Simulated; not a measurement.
Input

```yaml
crystal:
  lattice:
    - [5.2656401989, 0.0, 0.0]
    - [-2.6328200994, 4.5601781794, 0.0]
    - [0.0, 0.0, 3.2063619862]
  atoms:
    - { symbol: Sn, position: [1.0, 0.0, 0.0] }
    - { symbol: Sn, position: [0.3333333333, 0.6666666667, 0.5] }
    - { symbol: Sn, position: [0.6666666667, 0.3333333333, 0.5] }
hamiltonian:
  xc: lda
  pseudopotentials:
    kind: paw
    paw:
      Sn: "pseudopotentials/Sn.paw"
basis:
  ecutwfc: 420
  fft_grid_basis: typed
kpoints:
  mp_grid: { grid: [9, 9, 13], shift: [0, 0, 0] }
magnetization:
  spin_polarized: false
scf:
  occupations: { method: fermi_dirac, width: 0.1 }
```

Output

```
Warning: the record states the generating functional pbe (its physics header spells it `PBE`), which answers neither for hamiltonian.xc's functional nor for the lda family's — results may be inconsistent (PPs are generated against a specific XC)
Engine: dft, aarch64-unknown-linux-gnu
Pseudopotentials: kind: paw
Pseudopotential: Sn, paw, valence charge 14, recommended cutoff 420 eV (normal) 
Functional definition: SPW92
  exchange = slater_x
  correlation = pw_c
Crystal: 3 atoms, lattice volume = 76.992 Å³
Basis set: ecut = 420 eV, 1529 PW (Γ)
Bands: 25, of which v1, the nominal top of the filled ones, is band 21 counted from 1 (20 counted from 0)
Symmetry: 24 space group operations
Space group: P6/mmm (ITA 191), of the structure as read, at distance tolerance 4.3e-5 Å
k-points: 84 of 1053
Non-local potential: Sn, projectors of the file, l = 0: 2, l = 1: 2, l = 2: 2, l = 3: 2
PAW form: soft (Blöchl's): semilocal exchange-correlation on the pseudo side does not see the compensation charge
PAW frozen core: Sn, regenerated for the run's functional, and the local potential with it (the file was generated under x = pbe(κ = 0.804, μ = 0.2195149727645171), c = pbe(β = 0.06672455060314922))
PAW one-centre angular grid: Sn, 590 points (default); XC on 64 Gauss nodes
Initial density: superposition of atomic densities (neutral atoms: chi_scale 0, normalization atom), corrected by the library's trained network
Initial wavefunctions: pseudopotential atomic-orbital guess
Functional: x = slater, c = lda
SCF iter   1: F=—  HF=-17638.508029 eV  |F-HF|=—  |Δ(HF+E_count)|=         —  Δρ=6.84e-3  dr2=1.66e-2  ethr=1.77e-3  ⟨swp⟩=7.8  Hψ=22048  notcnv=0  defer=38
automatic band count: the SCF goes on with 29 bands, as 25 were too few: the levels above may hold too much charge
SCF iter   2: F=—  HF=-17638.499693 eV  |F-HF|=—  |Δ(HF+E_count)|=   8.34e-3  Δρ=3.72e-3  dr2=5.25e-3  ethr=3.94e-5  ⟨swp⟩=1.5  Hψ=3493  notcnv=0  defer=39
SCF iter   3: F=—  HF=-17638.497925 eV  |F-HF|=—  |Δ(HF+E_count)|=   1.77e-3  Δρ=5.57e-4  dr2=3.40e-4  ethr=1.25e-5  ⟨swp⟩=2.0  Hψ=3591  notcnv=0  defer=39
SCF iter   4: F=—  HF=-17638.497852 eV  |F-HF|=—  |Δ(HF+E_count)|=   7.24e-5  Δρ=4.78e-4  dr2=8.77e-5  ethr=8.10e-7  ⟨swp⟩=2.0  Hψ=4111  notcnv=0  defer=39
SCF iter   5: F=—  HF=-17638.497783 eV  |F-HF|=—  |Δ(HF+E_count)|=   6.97e-5  Δρ=8.15e-5  dr2=4.42e-6  ethr=2.09e-7  ⟨swp⟩=2.0  Hψ=4038  notcnv=0  defer=39
SCF iter   6: F=—  HF=-17638.497782 eV  |F-HF|=—  |Δ(HF+E_count)|=   1.02e-6  Δρ=3.80e-5  dr2=1.14e-6  ethr=1.05e-8  ⟨swp⟩=2.0  Hψ=3776  notcnv=0  defer=39
SCF iter   7: F=-17638.497781 eV  HF=-17638.497781 eV  |F-HF|=2.22e-8  |Δ(HF+E_count)|=   5.54e-7  Δρ=5.61e-6  dr2=3.74e-8  ethr=2.38e-10  ⟨swp⟩=1.2  Hψ=6886  notcnv=0
SCF 1 converged in 7 iterations: F = -17638.497781 eV  dr2 = 3.74e-8
SCF converged after 7 iterations
Free energy (F): -17638.497781 eV
Harris-Foulkes:  -17638.497781 eV  (|F-HF|=2.22e-8)
Internal energy: -17638.457860 eV  (E = F + TS)
E sigma→0 (E₀):  -17638.477820 eV
Entropy (-TS):   -0.039921 eV (-13.307 meV/atom)
Fermi energy:    11.395175 eV
--- Per-component energies (eV) ---
  E_band       = -220.288128
  E_kinetic    = 564.249609
  E_local      = -2378.794053  (includes V_loc(G=0)·N_el)
  E_nonlocal   = -84.813539
  E_hartree    = 1517.985452
  E_xc         = -1139.500839
  E_vxc        = -298.570804  (∫ρ·V_xc dr)
  E_paw        = -11980.250033  (= ΣΔE_a)
  E_vpaw       = -1058.321492  (= ΣTr[D̂ρ^β])
  E_aug_tail   = -0.000001  (compensation charges beyond the density's cutoff)
  E_ewald      = -4138.609150
  E_core_change = 1.274695  (= ΣΔE_core)
  E_smearing   = -0.039921  (= −TS)
  E_closure    = 0.000000  (closes the sum)
  Σ components = -17638.497781   (vs F -17638.497781, Δ=0.00e0)
```

Cost: the run behind this (3 atoms in its input) needed 4.4 s (wall time) on 2 threads of Arm Neoverse V2. The host was shared, and the program was a development build.
